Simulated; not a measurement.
The calculation used DFT PBE, scalar-relativistic, plane waves, PAW. Settings: cutoff 420 eV, Γ-centred meshes spaced at most about 0.3 Å⁻¹, and about 0.25 Å⁻¹ or finer for metals (2π included), Gaussian smearing. No spin polarisation.

Temperature and zero-point effects are left out.

**Question.** Which of these relaxed structures of ZnB4 is the lowest in energy?
1.

```
CELL_PARAMETERS angstrom
-1.52967 1.52967 4.02696
1.52967 -1.52967 4.02696
1.52967 1.52967 -4.02696
ATOMIC_POSITIONS crystal
Zn 0.00000 0.00000 0.00000
B 0.38312 0.38312 0.00000
B 0.61688 0.61688 0.00000
B 0.75000 0.25000 0.50000
B 0.25000 0.75000 0.50000
```

2.

```
CELL_PARAMETERS angstrom
2.60244 -1.75023 0.00000
2.60244 1.75023 0.00000
-2.55355 0.00000 4.65804
ATOMIC_POSITIONS crystal
Zn 0.00000 0.00000 0.00000
B 0.65650 0.65650 0.30956
B 0.34350 0.34350 0.69044
B 0.74996 0.25004 0.50000
B 0.25004 0.74996 0.50000
```

**Answer.** 2. The other, cell 1, lies 108 meV/atom higher. Forms: cell 2 C2/m; cell 1 I4/mmm. Counting B atoms around Zn (those within 1.25 times the shortest such distance or 1.15 times the sum of covalent radii; a plus sign parts nearer from farther groups): cell 2 has Zn 4+8; cell 1 has Zn 16. Cell 2 holds B–B nets (shortest 1.75 Å); cell 1 holds B–B bonds in all directions (shortest 1.87 Å). Both come from invented guesses. Even the lowest of the cells shown lies +0.43 eV/atom against the elements.

Cells relaxed within their symmetry can be saddle points. Some candidate types were left out of the draw beforehand, so a known form may be missing.
